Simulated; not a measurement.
All numbers below come from an electronic-structure code, DFT PBE, scalar-relativistic, plane waves, PAW. All cells share a 420 eV cutoff and Γ-centred k meshes spaced at most about 0.3 Å⁻¹ (about 0.25 or finer for metals, 2π included). No spin polarisation.

Temperature and zero-point effects are left out.

Problem. Which of these relaxed structures of Ga2P is the lowest in energy?
A.

```cif
data_structure
_symmetry_space_group_name_H-M 'P6_3/mmc'
_symmetry_Int_Tables_number 194
_cell_length_a 2.8538
_cell_length_b 2.8538
_cell_length_c 15.4122
_cell_angle_alpha 90.000
_cell_angle_beta 90.000
_cell_angle_gamma 120.000
_cell_volume 108.70
loop_
_atom_site_label
_atom_site_type_symbol
_atom_site_symmetry_multiplicity
_atom_site_Wyckoff_symbol
_atom_site_fract_x
_atom_site_fract_y
_atom_site_fract_z
_atom_site_occupancy
Ga1 Ga 4 f 0.33333 0.66667 0.84582 1
P1 P 2 a 0.00000 0.00000 0.00000 1
```

B.

```cif
data_structure
_symmetry_space_group_name_H-M 'Fmmm'
_symmetry_Int_Tables_number 69
_cell_length_a 5.2552
_cell_length_b 6.5017
_cell_length_c 7.6058
_cell_angle_alpha 90.000
_cell_angle_beta 90.000
_cell_angle_gamma 90.000
_cell_volume 259.87
loop_
_atom_site_label
_atom_site_type_symbol
_atom_site_symmetry_multiplicity
_atom_site_Wyckoff_symbol
_atom_site_fract_x
_atom_site_fract_y
_atom_site_fract_z
_atom_site_occupancy
Ga1 Ga 8 c 0.00000 0.75000 0.25000 1
P1 P 4 b 0.50000 0.00000 0.00000 1
```

Solution. A. The other, B, lies 42 meV/atom higher. Forms: A P6_3/mmc; B Fmmm. Counting P atoms around Ga (those within 1.25 times the shortest such distance or 1.15 times the sum of covalent radii; the shortest distance is added where it is long for a bond): A has Ga 3 from 2.9 Å; B has Ga 2. Both come from invented guesses. The lowest form computed isn't among them: it has space group P-4m2 (No. 115), 20.1 Å³/atom and lies 210 meV/atom below the best shown. Even the lowest of the cells shown lies +0.25 eV/atom against the elements.

In Fmmm an odd number of electrons in the primitive cell allows no gap without spin; a larger cell or a magnetic state could open one. Cells relaxed within their symmetry can be saddle points. Some candidate types were left out of the draw beforehand, so a known form may be missing.
